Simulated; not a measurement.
## Al₁₆N₁₅, a cell with a point defect

```xyz
31
Lattice="-4.4256 4.4256 4.4256 4.4256 -4.4256 4.4256 4.4256 4.4256 -4.4256" Properties=species:S:1:pos:R:3 pbc="T T T"
Al    0.0068    0.0068   -0.0068
Al    4.4324    2.2060   -2.2060
Al    4.4256    0.0000    0.0000
Al    4.4256   -2.2128    2.2128
Al    2.2060    4.4324   -2.2060
Al    2.2128    2.2128    0.0000
Al    2.2128    0.0000    2.2128
Al    2.2128   -2.2128    4.4256
Al    0.0000    4.4256    0.0000
Al    0.0000    2.2128    2.2128
Al    0.0000    0.0000    4.4256
Al    4.4256    2.2128    2.2128
Al   -2.2128    4.4256    2.2128
Al   -2.2128    2.2128    4.4256
Al    2.2128    4.4256    2.2128
Al    2.2060    2.2060    4.4188
N     1.1064    1.1064    1.1064
N     1.1064   -1.1064    3.3192
N     5.5320    1.1064    1.1064
N     1.1064    3.3192   -1.1064
N    -1.1064    1.1064    3.3192
N     3.3192    3.3192    1.1064
N     3.3192    1.1064    3.3192
N    -1.1064    3.3192    1.1064
N     1.1064    5.5320    1.1064
N     1.1064    3.3192    3.3192
N     1.1064    1.1064    5.5320
N    -3.3192    3.3192    3.3192
N     3.3192    1.1064   -1.1064
N     3.3192   -1.1064    1.1064
N     3.3192   -3.3192    3.3192
```

Method: r2SCAN, collinear spin; PAW, plane waves to 500 eV, 3×3×3 (shifted by 0.5, 0.5, 0.5 steps) mesh, fermi-dirac occupations (width 0.1 eV), atoms fixed. The cell carries a charge of +2 e on a uniform background.

No atom carries over 0.3 μB, and the net moment is 0.80 μB a cell; the state need not be the lowest.

(1) Which orbitals make up the band edges?

(2) Which atom feels the largest force, and which way?

(3) Which element gives electrons and which takes them?

(4) Metal or insulator? Give the gap.

Origin: a cell with a point defect, so it need not be a known compound. Caveats: an odd or shifted mesh can miss the band edges, so this level's true gap may be smaller; atoms or cell far from equilibrium; charged cell with a uniform background.

## Answers

(1) Within 0.7 eV of the edges, the states project mainly on N p (89 %) below the gap and on N p (50 %) and Al p (42 %) above it.

(2) The largest is on Al1 (and as large on other atoms): 2.46 eV/Å, components (1.42, 1.42, -1.42). It makes 71° with the line to a nearest neighbour, N17 at 1.91 Å.

(3) Bader charges in e: Al +2.11 to +2.48, N -2.41. In the mean Al gives up most and N takes most. There is one density maximum away from the nuclei.

(4) The gap on the k mesh is 0.33 eV; the mesh may miss the band edges, so the true gap of this level can be smaller.

The run behind this (31 atoms in its input) took 1.9 min (wall time) on 4 threads (processor not recorded). The program was a development build.
